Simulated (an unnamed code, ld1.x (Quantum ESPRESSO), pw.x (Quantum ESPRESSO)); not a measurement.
# Mg: does the TM potential hold in the solid?

Mg (Z = 12), norm-conserving Troullier–Martins (Kleinman–Bylander form), made with ld1.x (Quantum ESPRESSO) 7.5 (PBE, scalar-relativistic). Core [Ne], reference 3s1.5 3p0.5. Waves: 3s (bound): rc 2.65 bohr; 3p (bound): rc 3.20 bohr; 3d channel at 0.3 Ry: rc 3.05 bohr. Local part: all-electron potential smoothed inside 2.90 bohr (lloc = -1). Core correction: a·sin(br)/r model core inside 1.65 bohr.

Atomic tests: cutoffs needed: 6 Ry and 15 Ry (the cutoffs (Ry, on a coarse ladder) from which the occupation-weighted sum of valence levels, in a spherical-Bessel basis at the reference potential, stays within 10 and 1 mRy of its value at 400 Ry); ghost test: no extra level below or beside the all-electron valence levels (s, p, d, f tested) (spherical-Bessel basis up to 400 Ry, 20 bohr box); largest excitation error: +14 meV (all-electron minus pseudo) for 3s0 3p1, out of 6 test configurations.

Crystal test: bcc Mg in pw.x 7.5, no spin, 13³ k-points, Fermi–Dirac smearing 0.01 Ry, cutoffs 50/200 Ry. The reference is all-electron LAPW (unnamed code) with the same functional, mesh and smearing; V0 and B0 come from Birch–Murnaghan fits to the pressures at five volumes. Errors are pseudo minus all-electron; Δ is the rms difference of the E(V) curves that follow from these fits, minima aligned, over ±6 % about the mean V0. Mesh and smearing are coarse, so the numbers serve the comparison and aren't converged zero-temperature values; the lattice is a test structure that the element need not adopt.

| V (Å³/atom) | P all-electron (GPa) | P pseudo (GPa) |
| --- | --- | --- |
| 21.727 | 2.20 | 1.79 |
| 22.298 | 1.13 | 0.77 |
| 22.870 | 0.19 | -0.14 |
| 23.442 | -0.65 | -0.94 |
| 24.014 | -1.38 | -1.64 |

All-electron: a0 = 3.583 Å (V0 = 22.99 Å³/atom), B0 = 34.7 GPa.

Pseudopotential: mean pressure error (GPa): -0.33; a0 (Å): 3.571; a0 error (%): -0.31; B0 error (%): -0.4; Δ (meV/atom): 1.6. The largest radius (3.20 bohr) exceeds half the bond length (2.93 bohr), so the spheres overlap, which is one possible source of error among others.

Question: At the middle volume, how do free energy and pressure move when the wave cutoff is lowered (ecutrho kept at four times it)?

Answer:

```tsv
cutoff (Ry)	shift of F (meV/atom)	shift of P (GPa)
22	+3.4	-0.02
30	+1.5	-0.01
40	+0.5	-0.00
```

The run at the middle volume (84 k-points, 6 iterations) took about 7.3 s on one core of a shared host (Neoverse-V1, 32 threads, 247 GiB, load 16).
